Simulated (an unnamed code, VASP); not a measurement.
## LiH in VASP and in the unnamed code

```
Li H
1.0
     2.76171    0.00000    0.00000
     0.00000    2.76171    0.00000
     0.00000    0.00000   29.13704
Li H
2 2
Direct
  0.50000 0.00000 0.25901
  0.00000 0.50000 0.32444
  0.50000 0.00000 0.32644
  0.00000 0.50000 0.25701
```

Alike in both runs: functional PBE; k mesh 10 × 10 × 1; occupations gaussian, width 0.02 eV; no spin polarisation.

The unnamed code relaxed the structure, and its values are those at the end. VASP's run is a single point on that final structure, the one shown.

|  | VASP | unnamed code |
| --- | --- | --- |
| version | VASP 6.6.1 | unnamed code |
| potentials or method | VASP PAW PBE potentials, release 64 (Li_sv, H) | scalar-relativistic, plane waves, PAW |
| plane-wave cutoff (eV) | 520 | 420 |
| valence electrons in the cell | 8 | 8 |

|  | VASP | unnamed code | unnamed code less VASP |
| --- | --- | --- | --- |
| gap on the k mesh at the Fermi level (eV) | 2.05 | 2.05 | -0.001 |
| least direct gap on the mesh (eV) | 3.79 | 3.79 | +0.004 |

 PBE gaps usually lie below the measured ones, often by a third to a half.

How long it took:

|  | VASP | unnamed code |
| --- | --- | --- |
| wall time | not given | 21 s |
| run on | 1 core | 1 thread |
| processor | Intel Xeon 6975P-C (Granite Rapids) | Arm Neoverse V1 |
| launch command | `mpirun -np 1 vasp_std > vasp.out` | `dft run input.yaml --threads 1 --pin off --max-ram 2048MiB --backend cpu --events-out ev --progress --plain --runs-dir out` |

Each time is that of a single run on a shared host, so it is rough. The unnamed code's time covers its whole relaxation, of 6 steps. The unnamed code was a development build. These times show the scale of the cost.
